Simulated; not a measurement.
Computed with DFT PBE, scalar-relativistic, plane waves, PAW. The screen uses 420 eV, coarse Γ-centred meshes (up to 0.6 Å⁻¹ on the start cell), Gaussian smearing of 0.2 eV, tolerances of 0.08 eV/Å and 0.8 GPa and 16 steps at most, with the symmetry of each start kept. Magnetic atoms start with parallel moments. Energies are free energies per atom, good to about 0.1 eV/atom between metallic cells, end volumes are rough, and groups of ends are read at 0.1 Å.

Two trial cells of MnAs, not yet relaxed:

A.

```cif
data_structure
_symmetry_space_group_name_H-M 'Cmmm'
_symmetry_Int_Tables_number 65
_cell_length_a 3.4243
_cell_length_b 3.9989
_cell_length_c 5.3736
_cell_angle_alpha 90.000
_cell_angle_beta 90.000
_cell_angle_gamma 90.000
_cell_volume 73.58
loop_
_atom_site_label
_atom_site_type_symbol
_atom_site_symmetry_multiplicity
_atom_site_Wyckoff_symbol
_atom_site_fract_x
_atom_site_fract_y
_atom_site_fract_z
_atom_site_occupancy
Mn1 Mn 2 b 0.50000 0.00000 0.00000 1
As1 As 2 c 0.50000 0.00000 0.50000 1
```

B.

```cif
data_structure
_symmetry_space_group_name_H-M 'P3m1'
_symmetry_Int_Tables_number 156
_cell_length_a 3.6263
_cell_length_b 3.6263
_cell_length_c 3.1760
_cell_angle_alpha 90.000
_cell_angle_beta 90.000
_cell_angle_gamma 120.000
_cell_volume 36.17
loop_
_atom_site_label
_atom_site_type_symbol
_atom_site_symmetry_multiplicity
_atom_site_Wyckoff_symbol
_atom_site_fract_x
_atom_site_fract_y
_atom_site_fract_z
_atom_site_occupancy
Mn1 Mn 1 b 0.33333 0.66667 0.95499 1
As1 As 1 c 0.66667 0.33333 0.78945 1
```

Problem. Does the order of the two change on relaxation?

Solution. As given, A is lower by 0.17 eV/atom. Relaxed, B is lower by 0.53 eV/atom, so the order turns round. A goes from Cmmm at 18.4 Å³/atom to Cmmm at 18.3 Å³/atom and gains 0.11 eV/atom. B goes from P3m1 at 18.1 Å³/atom to P-6m2 at 17.7 Å³/atom and gains 0.81 eV/atom. The closest pair in A goes from As–As and Mn–Mn at 2.63 Å to Mn–As at 2.45 Å. The closest pair in B goes from Mn–As at 2.16 Å to Mn–As at 2.61 Å. At the end: counting As atoms around Mn (those within 1.25 times the shortest such distance or 1.15 times the sum of covalent radii), A has Mn 2 and B has Mn 6. The lowest end among all the guesses of this search lies 0.21 eV/atom under the better of the two.

Other magnetic orders may lie lower.

Run times: of two of the runs behind this (PBE cell relaxation; inputs of 2 atoms), the shorter took 65 s of wall time and the longer 1.7 min, on one thread of Intel Xeon at 2.5 GHz (Skylake/Cascade Lake). Launch command: `dft run input.yaml --threads 1 --pin off --max-ram 2560MiB --backend cpu --events-out ev --progress --plain --runs-dir out`. The hosts were shared, and the program was a development build.
